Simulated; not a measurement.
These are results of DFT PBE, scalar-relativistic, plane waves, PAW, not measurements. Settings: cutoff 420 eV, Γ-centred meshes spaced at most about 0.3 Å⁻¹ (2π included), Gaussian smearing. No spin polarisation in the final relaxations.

The zero of energy is the elements' standard structures at the same level; no fitted shifts are applied.

A relaxed structure of ZnCd3Te4 has 34.48 Å³/atom, −0.456 eV/atom against the elements, a gap of 0.64 eV on its mesh:

```cif
data_structure
_symmetry_space_group_name_H-M 'P-4m2'
_symmetry_Int_Tables_number 115
_cell_length_a 4.5959
_cell_length_b 4.5959
_cell_length_c 13.0605
_cell_angle_alpha 90.000
_cell_angle_beta 90.000
_cell_angle_gamma 90.000
_cell_volume 275.87
loop_
_atom_site_label
_atom_site_type_symbol
_atom_site_symmetry_multiplicity
_atom_site_Wyckoff_symbol
_atom_site_fract_x
_atom_site_fract_y
_atom_site_fract_z
_atom_site_occupancy
Zn1 Zn 1 a 0.00000 0.00000 0.00000 1
Cd1 Cd 2 f 0.50000 0.50000 0.75895 1
Cd2 Cd 1 d 0.00000 0.00000 0.50000 1
Te1 Te 2 g 0.50000 0.00000 0.62949 1
Te2 Te 2 g 0.50000 0.00000 0.11099 1
```

**Question.** Predict cell, energy and gap of ZnCd3S4 with the same space group and Wyckoff sites.

**Answer.** ZnCd3S4 has a = 4.087 Å, c = 11.708 Å: 24.45 Å³/atom, −0.686 eV/atom against the elements, a gap of 1.17 eV on its mesh. The volume per atom changes by -29.1 % and the formation energy by -0.231 eV/atom (from unrounded values). The gap widens by 0.53 eV. Covalent radii: Te 1.38 Å, S 1.05 Å; electronegativities 2.10 and 2.58. The cell follows the size of the atom. Zn is surrounded by 4 S at 2.40 Å; around Cd on a site of symmetry 2mm lie 4 S at 2.55–2.56 Å; Cd on a site of symmetry -4m2 is surrounded by 4 S at 2.55 Å; S on its first site is surrounded by 4 Cd at 2.55 Å; 1 more site not described.

```cif
data_structure
_symmetry_space_group_name_H-M 'P-4m2'
_symmetry_Int_Tables_number 115
_cell_length_a 4.0870
_cell_length_b 4.0870
_cell_length_c 11.7078
_cell_angle_alpha 90.000
_cell_angle_beta 90.000
_cell_angle_gamma 90.000
_cell_volume 195.57
loop_
_atom_site_label
_atom_site_type_symbol
_atom_site_symmetry_multiplicity
_atom_site_Wyckoff_symbol
_atom_site_fract_x
_atom_site_fract_y
_atom_site_fract_z
_atom_site_occupancy
Zn1 Zn 1 a 0.00000 0.00000 0.00000 1
Cd1 Cd 2 f 0.50000 0.50000 0.23825 1
Cd2 Cd 1 d 0.00000 0.00000 0.50000 1
S1 S 2 g 0.50000 0.00000 0.36912 1
S2 S 2 g 0.50000 0.00000 0.89305 1
```

The two cells were relaxed from separate starts that ended on the same group and sites; neither need be the stable form of its compound. These runs have no spin–orbit coupling, which can matter for Te. Kohn–Sham gaps at this level usually fall short of measured ones. The missing spin–orbit coupling can work the other way here. The reference forms of S and Te are held partly by dispersion forces, which this level lacks. Cells relaxed within their symmetry can be saddle points.

Replacing Te with S contracts the lattice, strengthens binding relative to the elements and widens the gap from 0.64 to 1.17 eV. Both cells are cation-ordered variants of zinc blende, so the comparison largely isolates the anion. The smaller S atom shortens the bonds, and its higher electronegativity makes them more polar, which accounts for the more negative formation energy. The valence-band top in such compounds is mainly chalcogen p with some cation d admixture. Because S 3p lies deeper than Te 5p, the wider gap probably comes largely from a lowered valence edge, with the shorter bonds also pushing up the antibonding, cation-s-derived conduction edge.

Within the sulfide, Zn–S at 2.40 Å remains clearly shorter than Cd–S at about 2.55 Å. The shared in-plane lattice therefore accommodates the size mismatch by flattening the Zn-centred tetrahedra along c rather than by equalising the bonds. The negative formation energies show binding relative to the elements, but not resistance to separation into the binary zinc and cadmium chalcogenides.

Of two of the runs behind this (PBE cell relaxation; inputs of 8 atoms), the shorter took 15 s of wall time and the longer 30 s, on 4 threads of Arm Neoverse V2 or Intel Xeon 6975P-C (Granite Rapids). Launch command: `dft run input.yaml --threads 4 --pin off --max-ram 8192MiB --backend cpu --events-out ev --progress --plain --runs-dir out`. The hosts were shared with other jobs. The program was a development build.
